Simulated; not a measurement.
# ThSb (PtS type): response to moved atoms and strain

How does ThSb (PtS type) push back when it is distorted? Each run changes the relaxed cell in one way. The start comes from a prototype table, not from a measured structure.

Program: an electronic-structure code. Level of theory: DFT PBE, scalar-relativistic, plane waves, PAW. These are calculated values, not measurements.

1 further run of the same task is left out (it didn't finish).

### 1 The structure to begin with

The structure is tetragonal, space group P4_2/mmc (No. 131). The conventional cell has a = 4.366 Å, b = 4.366 Å, c = 8.791 Å, α = 90.00°, β = 90.00°, γ = 90.00°. Th (site symmetry mmm) is surrounded by 4 Sb at 3.10 Å. Around Sb (site symmetry -4m2) lie 4 Th at 3.10 Å.

Coordinates:

```
CELL_PARAMETERS angstrom
4.36625 0.00000 0.00000
0.00000 4.36625 0.00000
0.00000 0.00000 8.79082
ATOMIC_POSITIONS crystal
Th 0.00000 0.50000 0.00000
Th 0.50000 0.00000 0.50000
Sb 0.00000 0.00000 0.25000
Sb 0.00000 0.00000 0.75000
```

An earlier run at PBE left this cell at 41.897 Å³/atom and -0.01 GPa (8×8×4 mesh).

The changes: atom 4 (Sb) moved 0.02 Å along x; atom 3 (Sb) moved 0.08 Å along y; strain e6 = +0.03, atoms carried along; strain e3 = -0.01, atoms carried along; all atoms moved at random (σ = 0.15 Å), cell strained at random (1 %); all atoms moved at random (σ = 0.06 Å), cell strained at random (1 %).

### 2 Atom 4 (Sb) moved 0.02 Å along x

input.yaml

```yaml
crystal:
  lattice:
    - [4.3662456647, 0.0, 0.0]
    - [0.0, 4.3662456647, 0.0]
    - [0.0, 0.0, 8.7908177851]
  atoms:
    - { symbol: Th, position: [0.0, 0.5, 0.0] }
    - { symbol: Th, position: [0.5, 0.0, 0.5] }
    - { symbol: Sb, position: [0.0, 0.0, 0.25] }
    - { symbol: Sb, position: [0.0045805943, 0.0, 0.75] }
basis:
  ecutwfc: 420
  ecutrho_ratio: 4
kpoints:
  mp_grid: { grid: [8, 8, 4] }
hamiltonian:
  xc: pbe
scf:
  occupations: { method: gaussian, width: 0.05 }
output:
  forces: true
  stress: true
  eigenvalues: true
```

Log (excerpt; [...] marks lines left out):

```text
Warning: RAYON_NUM_THREADS=2 ignored (pool sized by the plan → 2); use --threads N
[...]
Pseudopotentials: kind: paw
Pseudopotential: Th, paw, valence charge 12, recommended cutoff 420 eV (normal), Th.paw
Pseudopotential: Sb, paw, valence charge 15, recommended cutoff 420 eV (normal), Sb.paw
Functional definition: PBE
[...]
Crystal: 4 atoms, lattice volume = 167.589 Å³
Basis set: ecut = 420 eV, 3285 PW (Γ), exchange–correlation on 60×60×120 points (8 copies of the dense FFT grid, shifted against one another)
Bands: 33, of which v1, the nominal top of the filled ones, is band 27 counted from 1 (26 counted from 0)
Symmetry: 2 space group operations
Space group: Pm (ITA 6), of the structure as read, at distance tolerance 5.5e-5 Å
k-points: 90 of 256 (time reversal used)
[...]
SCF iter   1: F=—  HF=-39436.291335 eV  |F-HF|=—  |Δ(HF+E_count)|=         —  Δρ=2.93e-3  dr2=2.32e-2  ethr=1.77e-3  ⟨swp⟩=7.4  Hψ=13676  notcnv=0
[...]
SCF iter   9: F=-39436.291578 eV  HF=-39436.291578 eV  |F-HF|=3.89e-9  |Δ(HF+E_count)|=   4.21e-9  Δρ=2.23e-6  dr2=1.39e-8  ethr=1.85e-10  ⟨swp⟩=6.1  Hψ=10086  notcnv=0
[...]
SCF converged after 9 iterations
Free energy (F): -39436.291578 eV
[...]
E sigma→0 (E₀):  -39436.289431 eV
Entropy (-TS):   -0.004294 eV (-1.074 meV/atom)
Fermi energy:    8.975058 eV
[...]
--- Forces (eV/Å), atoms counted from 1 ---
  atom   1  Th    -0.00780809     0.00000000    -0.00017444
  atom   2  Th     0.05857186     0.00000000    -0.00234526
  atom   3  Sb     0.01013037     0.00000000    -0.00013998
  atom   4  Sb    -0.06089473     0.00000000     0.00265963
[...]
--- Stress (GPa, compression-positive) ---
        0.002078       0.000000      -0.177957
        0.000000      -0.000187       0.000000
       -0.177957       0.000000      -0.038785
  P = ⅓ Tr σ = -0.0123 GPa (-0.123 kbar)
--- Band table (eV; the first three rows and the last of 90) ---
[...]
```

Wall time 30 s (2 threads of an x86-64 CPU, shared host); peak memory 0.68 GiB.

In short: volume 41.897 Å³/atom, pressure -0.01 GPa, a metal on this mesh.

Forces on the atoms, as numbers:

```tsv
atom	x (eV/Å)	y (eV/Å)	z (eV/Å)
Th1	-0.008	0.000	0.000
Th2	0.059	0.000	-0.002
Sb3	0.010	0.000	0.000
Sb4	-0.061	0.000	0.003
```

### 3 Atom 3 (Sb) moved 0.08 Å along y

input.yaml, as its differences from that of step 2:

```diff
@@ -8,4 +8,4 @@
     - { symbol: Th, position: [0.5, 0.0, 0.5] }
-    - { symbol: Sb, position: [0.0, 0.0, 0.25] }
-    - { symbol: Sb, position: [0.0045805943, 0.0, 0.75] }
+    - { symbol: Sb, position: [0.0, 0.0183223772, 0.25] }
+    - { symbol: Sb, position: [0.0, 0.0, 0.75] }
 basis:
```

Log (excerpt; [...] marks lines left out):

```text
Warning: RAYON_NUM_THREADS=2 ignored (pool sized by the plan → 2); use --threads N
[...]
Pseudopotentials: kind: paw
Pseudopotential: Th, paw, valence charge 12, recommended cutoff 420 eV (normal), Th.paw
Pseudopotential: Sb, paw, valence charge 15, recommended cutoff 420 eV (normal), Sb.paw
Functional definition: PBE
[...]
Crystal: 4 atoms, lattice volume = 167.589 Å³
Basis set: ecut = 420 eV, 3285 PW (Γ), exchange–correlation on 60×60×120 points (8 copies of the dense FFT grid, shifted against one another)
Bands: 33, of which v1, the nominal top of the filled ones, is band 27 counted from 1 (26 counted from 0)
Symmetry: 2 space group operations
Space group: Pm (ITA 6), of the structure as read, at distance tolerance 5.5e-5 Å
k-points: 90 of 256 (time reversal used)
[...]
SCF iter   1: F=—  HF=-39436.282249 eV  |F-HF|=—  |Δ(HF+E_count)|=         —  Δρ=2.96e-3  dr2=2.37e-2  ethr=1.77e-3  ⟨swp⟩=7.4  Hψ=13759  notcnv=0
[...]
SCF iter   9: F=-39436.282433 eV  HF=-39436.282433 eV  |F-HF|=9.75e-10  |Δ(HF+E_count)|=   1.95e-8  Δρ=2.25e-6  dr2=1.45e-8  ethr=1.85e-10  ⟨swp⟩=14.6  Hψ=13404  notcnv=0
[...]
SCF converged after 9 iterations
Free energy (F): -39436.282433 eV
[...]
E sigma→0 (E₀):  -39436.280277 eV
Entropy (-TS):   -0.004312 eV (-1.078 meV/atom)
Fermi energy:    8.975805 eV
[...]
--- Forces (eV/Å), atoms counted from 1 ---
  atom   1  Th     0.00000000     0.23506029    -0.03757594
  atom   2  Th     0.00000000    -0.03132627    -0.00279211
  atom   3  Sb     0.00000000    -0.24419289     0.04293643
  atom   4  Sb     0.00000000     0.04045519    -0.00256823
[...]
--- Stress (GPa, compression-positive) ---
       -0.012726       0.000000       0.000000
        0.000000       0.025441      -0.713002
        0.000000      -0.713002       0.033707
  P = ⅓ Tr σ = 0.0155 GPa (0.155 kbar)
--- Band table (eV; the first three rows and the last of 90) ---
[...]
```

It took 32 s on 2 threads of an x86-64 CPU, shared host; peak memory 0.67 GiB.

Read off: volume 41.897 Å³/atom, pressure 0.02 GPa, a metal on this mesh.

Forces on the atoms, as numbers:

```tsv
atom	x (eV/Å)	y (eV/Å)	z (eV/Å)
Th1	0.000	0.235	-0.038
Th2	0.000	-0.031	-0.003
Sb3	0.000	-0.244	0.043
Sb4	0.000	0.040	-0.003
```

### 4 Strain e6 = +0.03, atoms carried along

input.yaml, as its differences from that of step 3:

```diff
@@ -2,4 +2,4 @@
   lattice:
-    - [4.3662456647, 0.0, 0.0]
-    - [0.0, 4.3662456647, 0.0]
+    - [4.3662456647, 0.065493685, 0.0]
+    - [0.065493685, 4.3662456647, 0.0]
     - [0.0, 0.0, 8.7908177851]
@@ -8,3 +8,3 @@
     - { symbol: Th, position: [0.5, 0.0, 0.5] }
-    - { symbol: Sb, position: [0.0, 0.0183223772, 0.25] }
+    - { symbol: Sb, position: [0.0, 0.0, 0.25] }
     - { symbol: Sb, position: [0.0, 0.0, 0.75] }
```

Log (excerpt; [...] marks lines left out):

```text
Warning: RAYON_NUM_THREADS=2 ignored (pool sized by the plan → 2); use --threads N
[...]
Pseudopotentials: kind: paw
Pseudopotential: Th, paw, valence charge 12, recommended cutoff 420 eV (normal), Th.paw
Pseudopotential: Sb, paw, valence charge 15, recommended cutoff 420 eV (normal), Sb.paw
Functional definition: PBE
[...]
Crystal: 4 atoms, lattice volume = 167.551 Å³
Basis set: ecut = 420 eV, 3305 PW (Γ), exchange–correlation on 60×60×120 points (8 copies of the dense FFT grid, shifted against one another)
Bands: 33, of which v1, the nominal top of the filled ones, is band 27 counted from 1 (26 counted from 0)
Symmetry: 8 space group operations
Space group: Cccm (ITA 66), of the structure as read, at distance tolerance 5.5e-5 Å
k-points: 63 of 256
[...]
SCF iter   1: F=—  HF=-39436.294423 eV  |F-HF|=—  |Δ(HF+E_count)|=         —  Δρ=2.96e-3  dr2=2.41e-2  ethr=1.77e-3  ⟨swp⟩=7.3  Hψ=9495  notcnv=0
[...]
SCF iter   8: F=-39436.294540 eV  HF=-39436.294540 eV  |F-HF|=2.91e-9  |Δ(HF+E_count)|=   9.36e-8  Δρ=3.40e-6  dr2=3.47e-8  ethr=1.85e-10  ⟨swp⟩=14.8  Hψ=10497  notcnv=0
[...]
SCF converged after 8 iterations
Free energy (F): -39436.294540 eV
[...]
E sigma→0 (E₀):  -39436.292256 eV
Entropy (-TS):   -0.004567 eV (-1.142 meV/atom)
Fermi energy:    8.979549 eV
[...]
--- Forces (eV/Å), atoms counted from 1 ---
  atom   1  Th     0.00000000     0.00000000     0.00000000
  atom   2  Th     0.00000000     0.00000000     0.00000000
  atom   3  Sb     0.00000000    -0.00000000     0.00000000
  atom   4  Sb     0.00000000    -0.00000000     0.00000000
[...]
--- Stress (GPa, compression-positive) ---
       -0.017168       0.150865       0.000000
        0.150865      -0.017168       0.000000
        0.000000       0.000000      -0.027394
  P = ⅓ Tr σ = -0.0206 GPa (-0.206 kbar)
--- Band table (eV; the first three rows and the last of 63) ---
[...]
```

Run time: 14 s. Hardware: 2 threads of an x86-64 CPU, shared host; peak memory 0.62 GiB.

Result: volume 41.888 Å³/atom, pressure -0.02 GPa, no gap.

### 5 Strain e3 = -0.01, atoms carried along

input.yaml, as its differences from that of step 4:

```diff
@@ -2,5 +2,5 @@
   lattice:
-    - [4.3662456647, 0.065493685, 0.0]
-    - [0.065493685, 4.3662456647, 0.0]
-    - [0.0, 0.0, 8.7908177851]
+    - [4.3662456647, 0.0, 0.0]
+    - [0.0, 4.3662456647, 0.0]
+    - [0.0, 0.0, 8.7029096072]
   atoms:
```

Log (excerpt; [...] marks lines left out):

```text
Warning: RAYON_NUM_THREADS=2 ignored (pool sized by the plan → 2); use --threads N
[...]
Pseudopotentials: kind: paw
Pseudopotential: Th, paw, valence charge 12, recommended cutoff 420 eV (normal), Th.paw
Pseudopotential: Sb, paw, valence charge 15, recommended cutoff 420 eV (normal), Sb.paw
Functional definition: PBE
[...]
Crystal: 4 atoms, lattice volume = 165.913 Å³
Basis set: ecut = 420 eV, 3245 PW (Γ), exchange–correlation on 60×60×120 points (8 copies of the dense FFT grid, shifted against one another)
Bands: 33, of which v1, the nominal top of the filled ones, is band 27 counted from 1 (26 counted from 0)
Symmetry: 16 space group operations
Space group: P42/mmc (ITA 131), of the structure as read, at distance tolerance 5.5e-5 Å
k-points: 45 of 256
[...]
SCF iter   1: F=—  HF=-39436.287302 eV  |F-HF|=—  |Δ(HF+E_count)|=         —  Δρ=2.94e-3  dr2=2.32e-2  ethr=1.77e-3  ⟨swp⟩=7.4  Hψ=6782  notcnv=0
[...]
SCF iter   8: F=-39436.287305 eV  HF=-39436.287305 eV  |F-HF|=1.78e-9  |Δ(HF+E_count)|=   8.08e-8  Δρ=3.53e-6  dr2=3.40e-8  ethr=1.85e-10  ⟨swp⟩=14.2  Hψ=7421  notcnv=0
[...]
SCF converged after 8 iterations
Free energy (F): -39436.287305 eV
[...]
E sigma→0 (E₀):  -39436.285460 eV
Entropy (-TS):   -0.003690 eV (-0.922 meV/atom)
Fermi energy:    9.103809 eV
[...]
--- Forces (eV/Å), atoms counted from 1 ---
  atom   1  Th     0.00000000     0.00000000     0.00000000
  atom   2  Th     0.00000000     0.00000000     0.00000000
  atom   3  Sb     0.00000000     0.00000000     0.00000000
  atom   4  Sb     0.00000000     0.00000000    -0.00000000
[...]
--- Stress (GPa, compression-positive) ---
        0.483982       0.000000       0.000000
        0.000000       0.483982       0.000000
        0.000000       0.000000       0.985474
  P = ⅓ Tr σ = 0.6511 GPa (6.511 kbar)
--- Band table (eV; the first three rows and the last of 45) ---
[...]
```

Run time: 10 s. Hardware: 2 threads of an x86-64 CPU, shared host; peak memory 0.56 GiB.

This gives: volume 41.478 Å³/atom, pressure 0.65 GPa, a metal on this mesh.

### 6 All atoms moved at random (σ = 0.15 Å), cell strained at random (1 %)

input.yaml

```yaml
crystal:
  lattice:
    - [4.4307988308, -0.0309990683, 0.0359690166]
    - [-0.0309990683, 4.369265512, -0.0223861964]
    - [0.0724185251, -0.0450714386, 8.8245936126]
  atoms:
    - { symbol: Th, position: [-0.0073392036, 0.5141882031, 0.0044282852] }
    - { symbol: Th, position: [0.4954451022, 0.0600437296, 0.4807555144] }
    - { symbol: Sb, position: [-0.0011986691, -0.0463729874, 0.2673340308] }
    - { symbol: Sb, position: [0.0130927705, -0.0278589453, 0.7474821697] }
basis:
  ecutwfc: 420
  ecutrho_ratio: 4
kpoints:
  mp_grid: { grid: [8, 8, 4] }
hamiltonian:
  xc: pbe
scf:
  occupations: { method: gaussian, width: 0.05 }
output:
  forces: true
  stress: true
  eigenvalues: true
```

Log (excerpt; [...] marks lines left out):

```text
Warning: RAYON_NUM_THREADS=2 ignored (pool sized by the plan → 2); use --threads N
[...]
Pseudopotentials: kind: paw
Pseudopotential: Th, paw, valence charge 12, recommended cutoff 420 eV (normal), Th.paw
Pseudopotential: Sb, paw, valence charge 15, recommended cutoff 420 eV (normal), Sb.paw
Functional definition: PBE
[...]
Crystal: 4 atoms, lattice volume = 170.814 Å³
Basis set: ecut = 420 eV, 3371 PW (Γ), exchange–correlation on 60×60×120 points (8 copies of the dense FFT grid, shifted against one another)
Bands: 33, of which v1, the nominal top of the filled ones, is band 27 counted from 1 (26 counted from 0)
Symmetry: 1 space group operations
Space group: P1 (ITA 1), of the structure as read, at distance tolerance 5.5e-5 Å
k-points: 132 of 256 (time reversal used)
[...]
SCF iter   1: F=—  HF=-39436.002057 eV  |F-HF|=—  |Δ(HF+E_count)|=         —  Δρ=3.68e-3  dr2=3.45e-2  ethr=1.77e-3  ⟨swp⟩=7.5  Hψ=20511  notcnv=0
[...]
SCF iter   9: F=-39436.001433 eV  HF=-39436.001433 eV  |F-HF|=6.74e-9  |Δ(HF+E_count)|=   6.77e-9  Δρ=2.12e-6  dr2=2.29e-8  ethr=1.85e-10  ⟨swp⟩=17.4  Hψ=22298  notcnv=0
[...]
SCF converged after 9 iterations
Free energy (F): -39436.001433 eV
[...]
E sigma→0 (E₀):  -39435.998982 eV
Entropy (-TS):   -0.004901 eV (-1.225 meV/atom)
Fermi energy:    8.752822 eV
[...]
--- Forces (eV/Å), atoms counted from 1 ---
  atom   1  Th    -0.01243687    -0.90958724    -0.29169320
  atom   2  Th     0.05159782     0.54650422     1.71131659
  atom   3  Sb     0.13840410     0.14611263    -1.19474434
  atom   4  Sb    -0.17756265     0.21698141    -0.22486965
[...]
--- Stress (GPa, compression-positive) ---
        0.962180       0.015543      -0.631060
        0.015543      -1.638517       1.338534
       -0.631060       1.338534      -0.225951
  P = ⅓ Tr σ = -0.3008 GPa (-3.008 kbar)
--- Band table (eV; the first three rows and the last of 132) ---
[...]
```

Wall time 42 s (2 threads of an x86-64 CPU, shared host); peak memory 0.81 GiB.

This gives: volume 42.704 Å³/atom, pressure -0.30 GPa, metallic.

Forces on the atoms, as numbers:

```tsv
atom	x (eV/Å)	y (eV/Å)	z (eV/Å)
Th1	-0.012	-0.910	-0.292
Th2	0.052	0.547	1.711
Sb3	0.138	0.146	-1.195
Sb4	-0.178	0.217	-0.225
```

### 7 All atoms moved at random (σ = 0.06 Å), cell strained at random (1 %)

input.yaml

```yaml
crystal:
  lattice:
    - [4.3447066474, -0.0031617162, -0.0538062132]
    - [-0.0031617162, 4.4104579288, 0.0184321946]
    - [-0.1083311963, 0.0371106155, 8.6563761142]
  atoms:
    - { symbol: Th, position: [-0.0157618052, 0.5136309765, -0.00807465] }
    - { symbol: Th, position: [0.4916625286, -0.007694863, 0.4978814706] }
    - { symbol: Sb, position: [0.001329281, 0.0192768979, 0.2471147186] }
    - { symbol: Sb, position: [0.0227699956, -0.0252130115, 0.7630784608] }
basis:
  ecutwfc: 420
  ecutrho_ratio: 4
kpoints:
  mp_grid: { grid: [8, 8, 4] }
hamiltonian:
  xc: pbe
scf:
  occupations: { method: gaussian, width: 0.05 }
output:
  forces: true
  stress: true
  eigenvalues: true
```

Log (excerpt; [...] marks lines left out):

```text
Warning: RAYON_NUM_THREADS=2 ignored (pool sized by the plan → 2); use --threads N
[...]
Pseudopotentials: kind: paw
Pseudopotential: Th, paw, valence charge 12, recommended cutoff 420 eV (normal), Th.paw
Pseudopotential: Sb, paw, valence charge 15, recommended cutoff 420 eV (normal), Sb.paw
Functional definition: PBE
[...]
Crystal: 4 atoms, lattice volume = 165.846 Å³
Basis set: ecut = 420 eV, 3257 PW (Γ), exchange–correlation on 60×60×120 points (8 copies of the dense FFT grid, shifted against one another)
Bands: 33, of which v1, the nominal top of the filled ones, is band 27 counted from 1 (26 counted from 0)
Symmetry: 1 space group operations
Space group: P1 (ITA 1), of the structure as read, at distance tolerance 5.5e-5 Å
k-points: 132 of 256 (time reversal used)
[...]
SCF iter   1: F=—  HF=-39436.064122 eV  |F-HF|=—  |Δ(HF+E_count)|=         —  Δρ=3.25e-3  dr2=2.95e-2  ethr=1.77e-3  ⟨swp⟩=7.2  Hψ=20461  notcnv=0
[...]
SCF iter   9: F=-39436.062970 eV  HF=-39436.062970 eV  |F-HF|=1.93e-9  |Δ(HF+E_count)|=   3.35e-8  Δρ=2.03e-6  dr2=1.52e-8  ethr=1.85e-10  ⟨swp⟩=15.6  Hψ=21011  notcnv=0
[...]
SCF converged after 9 iterations
Free energy (F): -39436.062970 eV
[...]
E sigma→0 (E₀):  -39436.061110 eV
Entropy (-TS):   -0.003720 eV (-0.930 meV/atom)
Fermi energy:    9.113645 eV
[...]
--- Forces (eV/Å), atoms counted from 1 ---
  atom   1  Th    -0.22685378    -0.98821010     1.23433979
  atom   2  Th     0.50769723    -0.03813006     0.37451049
  atom   3  Sb    -0.31839845    -0.20202658    -0.05776630
  atom   4  Sb     0.03755055     1.22837050    -1.55109155
[...]
--- Stress (GPa, compression-positive) ---
       -0.242324       0.193056      -0.036333
        0.193056       2.199105      -2.990814
       -0.036333      -2.990814       2.239009
  P = ⅓ Tr σ = 1.3986 GPa (13.986 kbar)
--- Band table (eV; the first three rows and the last of 132) ---
[...]
```

Run time: 40 s. Hardware: 2 threads of an x86-64 CPU, shared host; peak memory 0.8 GiB.

In short: volume 41.461 Å³/atom, pressure 1.40 GPa, no gap.

Forces on the atoms, as numbers:

```tsv
atom	x (eV/Å)	y (eV/Å)	z (eV/Å)
Th1	-0.227	-0.988	1.234
Th2	0.508	-0.038	0.375
Sb3	-0.318	-0.202	-0.058
Sb4	0.038	1.228	-1.551
```

### 8 The distortions side by side

| change | change of free energy (meV/atom) | largest force (eV/Å) | largest change of stress (GPa) |
| --- | --- | --- | --- |
| atom 4 (Sb) moved 0.02 Å along x | 0.15 | 0.061 | 0.18 |
| atom 3 (Sb) moved 0.08 Å along y | 2.44 | 0.248 | 0.71 |
| strain e6 = +0.03, atoms carried along | -0.59 | 0.000 | 0.15 |
| strain e3 = -0.01, atoms carried along | 1.22 | 0.000 | 1.03 |
| all atoms moved at random (σ = 0.15 Å), cell strained at random (1 %) | 72.69 | 1.797 | 1.64 |
| all atoms moved at random (σ = 0.06 Å), cell strained at random (1 %) | 57.30 | 1.979 | 2.99 |

Moving atom 4 by 0.02 Å meets a restoring force of 0.061 eV/Å along the move, a force constant of about 3.0 eV/Å². Moving atom 3 by 0.08 Å meets a restoring force of 0.244 eV/Å along the move, a force constant of about 3.1 eV/Å². Under e6 = +0.03 the matching stress changes by +0.15 GPa (compression positive), while the largest change is +0.15 GPa in component xy. The stress drives this strain further, which points to an instability. The strain e3 = -0.01 changes that stress component by +1.03 GPa (compression positive), a ratio of 103 GPa; that is a secant over a finite strain with the atoms carried along, not the elastic constant. A distortion lowers the energy, so the starting cell or its electronic state is no minimum. Spin–orbit coupling is left out, though the cell holds Th; in elements this heavy it can shift levels and gaps by tenths of an eV.
